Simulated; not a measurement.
**CuP single point**

Input file of the program:

```yaml
crystal:
  lattice:
    - [0.0, 2.46037933, 2.46037933]
    - [2.46037933, 0.0, 2.46037933]
    - [2.46037933, 2.46037933, 0.0]
  atoms:
    - { symbol: Cu, position: [0.0, 0.0, 0.0], spin: 2.0 }
    - { symbol: P, position: [0.5, 0.5, 0.5] }
kpoints:
  mp_grid: { grid: [8, 8, 8], shift: [0, 0, 0] }
  band_path:
    path:
      - [0.0, 0.0, 0.0]
      - [0.5, 0.0, 0.5]
      - [0.625, 0.25, 0.625]
      - [0.375, 0.375, 0.75]
      - [0.0, 0.0, 0.0]
      - [0.5, 0.5, 0.5]
      - [0.5, 0.25, 0.75]
      - [0.5, 0.0, 0.5]
    npoints: 8
magnetization:
  spin_polarized: true
scf:
  occupations: { method: fermi_dirac }
  lower_state_search: "off"
  max_iter: 200
hamiltonian:
  pseudopotentials: { kind: paw }
  xc: r2scan
basis:
  ecutwfc: 500
  fft_grid_basis: typed
output:
  forces: true
  stress: true
  eigenvalues: true
  bader: true
  populations: true
  elf: true
  write_potential: true
  volumetric_format: npy
  dos:
    e_range: [-12, 8]
    de: 0.05
    projected: { site_lists: { Cu: [Cu], P: [P] } }
checkpoint:
  read: saved_state
```

The saved state is an earlier solution for the same cell, perhaps on another mesh. The state carries no moments; the state need not be the lowest.

Output (shortened):

```
Pseudopotentials: kind: paw
Pseudopotential: Cu, paw, valence charge 19, recommended cutoff 500 eV (meta_gga), Cu.paw
Pseudopotential: P, paw, valence charge 5, recommended cutoff 500 eV (meta_gga), P.paw
Functional definition: r2SCAN
  exchange = r2scan_x(k0 = k0, k1 = k1, a1 = a1)
  correlation = r2scan_c
Crystal: 2 atoms, lattice volume = 29.788 Å³
Basis set: ecut = 500 eV, 749 PW (Γ), exchange–correlation on 108×108×108 points (64 copies of the dense FFT grid, shifted against one another)
Bands: 17, of which v1, the nominal top of the filled ones, is band 12 counted from 1 (11 counted from 0)
Symmetry: 48 space group operations
Space group: Fm-3m (ITA 225), of the structure as read, at distance tolerance 3.1e-5 Å
Magnetic group: BNS 225.116 (UNI 1618), of the structure as read, at distance tolerance 3.1e-5 Å
k-points: 29 of 512
Initial density: read from a saved state, or passed on in memory by an earlier SCF of this step, an earlier step, the calling program or the single point that the run made first
Starting moments: Σ|m| = 2 μB on 1 of 2 sites; this step starts from the density that it was given
Functional: x = r2scan, c = r2scan; τ floored in thin density (d = 2e-4 eV/Å³)
SCF iter   1: F=-7389.9271 eV  Δρ=1.45e-2  dr2=1.17e-2  dr2_τ=7.17e-4  dr2_m=4.79e-2  M=-0.015 μB ∫|m|=0.038 μB
SCF iter   2: F=-7389.9516 eV  Δρ=1.04e-2  dr2=2.05e-3  dr2_τ=6.84e-3  dr2_m=2.43e-2  M=-0.005 μB ∫|m|=0.023 μB  κ⁻¹=1.0e0(r=1)
SCF iter   3: F=-7389.9596 eV  Δρ=7.33e-3  dr2=2.17e-4  dr2_τ=2.66e-3  dr2_m=1.23e-2  M=-0.004 μB ∫|m|=0.017 μB  κ⁻¹=3.0e-3(r=2)
SCF iter   4: F=-7389.9628 eV  Δρ=5.05e-3  dr2=5.25e-5  dr2_τ=1.24e-3  dr2_m=6.18e-3  M=-0.003 μB ∫|m|=0.013 μB  κ⁻¹=5.1e-4(r=3)
SCF iter   5: F=-7389.9645 eV  Δρ=3.44e-3  dr2=2.11e-5  dr2_τ=5.54e-4  dr2_m=3.12e-3  M=-0.003 μB ∫|m|=0.010 μB  κ⁻¹=5.6e-6(r=4)
SCF iter   6: F=-7389.9653 eV  Δρ=2.48e-3  dr2=6.89e-5  dr2_τ=2.61e-4  dr2_m=1.58e-3  M=-0.002 μB ∫|m|=0.007 μB  κ⁻¹=5.3e-6(r=5)
SCF iter   7: F=-7389.9657 eV  Δρ=1.80e-3  dr2=8.30e-5  dr2_τ=1.28e-4  dr2_m=8.02e-4  M=-0.002 μB ∫|m|=0.006 μB
SCF iter   8: F=-7389.9662 eV  Δρ=9.25e-4  dr2=5.87e-6  dr2_τ=3.44e-5  dr2_m=2.28e-4  M=-0.001 μB ∫|m|=0.003 μB  κ⁻¹=1.0e0(r=1)
SCF iter   9: F=-7389.9663 eV  Δρ=1.83e-4  dr2=8.15e-6  dr2_τ=5.54e-7  dr2_m=5.04e-6  M=-0.001 μB ∫|m|=0.001 μB  κ⁻¹=1.4e-1(r=2)
SCF iter  10: F=-7389.9663 eV  Δρ=6.27e-5  dr2=2.06e-6  dr2_τ=3.93e-8  dr2_m=2.48e-7  M=-0.000 μB ∫|m|=0.001 μB  κ⁻¹=9.7e-4(r=3)
SCF iter  11: F=-7389.9663 eV  Δρ=2.57e-5  dr2=5.52e-7  dr2_τ=3.15e-9  dr2_m=1.96e-8  M=-0.000 μB ∫|m|=0.000 μB  κ⁻¹=1.7e-4(r=4)
SCF iter  12: F=-7389.9663 eV  Δρ=1.80e-5  dr2=1.40e-7  dr2_τ=3.73e-9  dr2_m=4.71e-8  M=0.000 μB ∫|m|=0.000 μB  κ⁻¹=6.4e-5(r=5)
SCF iter  13: F=-7389.9663 eV  Δρ=5.42e-6  dr2=1.39e-8  dr2_τ=1.83e-10  dr2_m=3.38e-9  M=0.000 μB ∫|m|=0.000 μB  κ⁻¹=3.9e-6(r=6)
SCF iter  14: F=-7389.9663 eV  Δρ=2.77e-6  dr2=2.74e-9  dr2_τ=7.42e-11  dr2_m=7.76e-10  M=0.000 μB ∫|m|=0.000 μB  κ⁻¹=1.9e-6(r=7)
SCF iter  15: F=-7389.9663 eV  Δρ=1.74e-6  dr2=1.52e-9  dr2_τ=8.47e-12  dr2_m=5.36e-11  M=0.000 μB ∫|m|=0.000 μB  κ⁻¹=1.3e-7(r=8)
SCF iter  16: F=-7389.9663 eV  Δρ=1.22e-6  dr2=9.82e-10  dr2_τ=1.71e-12  dr2_m=7.63e-12  M=-0.000 μB ∫|m|=0.000 μB
Magnetization:  0.0000 μB (12.0000 up, 12.0000 down)
Absolute magnetization: 0.0000 μB (∫|ρ↑−ρ↓|, with the PAW one-centre terms)
Spin contamination: 0.0000 ħ² per cell (⟨S²⟩ above its minimum at these occupations)
Per-site moments (μB) at R_I (Å): [(1.940e-6, 1.0149), (-2.052e-6, 1.0149)]
Free energy (F): -7389.9663 eV
Harris-Foulkes:  -7389.9663 eV  (|F-HF|=4.45e-10)
Internal energy: -7389.9353 eV  (E = F + TS)
E sigma→0 (E₀):  -7389.9508 eV
Entropy (-TS):   -0.0311 eV (-15.526 meV/atom)
Fermi energy:    11.1501 eV
--- Stress (GPa, compression-positive) ---
       -6.8628       0.0000       0.0000
        0.0000      -6.8628       0.0000
        0.0000       0.0000      -6.8628
  P = ⅓ Tr σ = -6.8628 GPa (-68.628 kbar)
--- Löwdin populations: 2 sites ---
  site symbol       q [e]    m [muB]
     0     Cu     18.2917     0.0000
     1      P      5.5564     0.0000
  spilling = 0.0063 (of n_electrons = 24.0000)
--- Bader charges: 2 sites ---
  site symbol  charge [e]  shift [e]    m [muB]
     0     Cu      0.3838     0.0066     0.0000
     1      P     -0.3838     0.0066     0.0000
```

Origin: a known structure type with other elements, at an estimated volume, so it need not be a known compound.

Run time: the run behind this (2 atoms in its input) took 29 s of wall time on one thread (processor not recorded). The program was a development build.
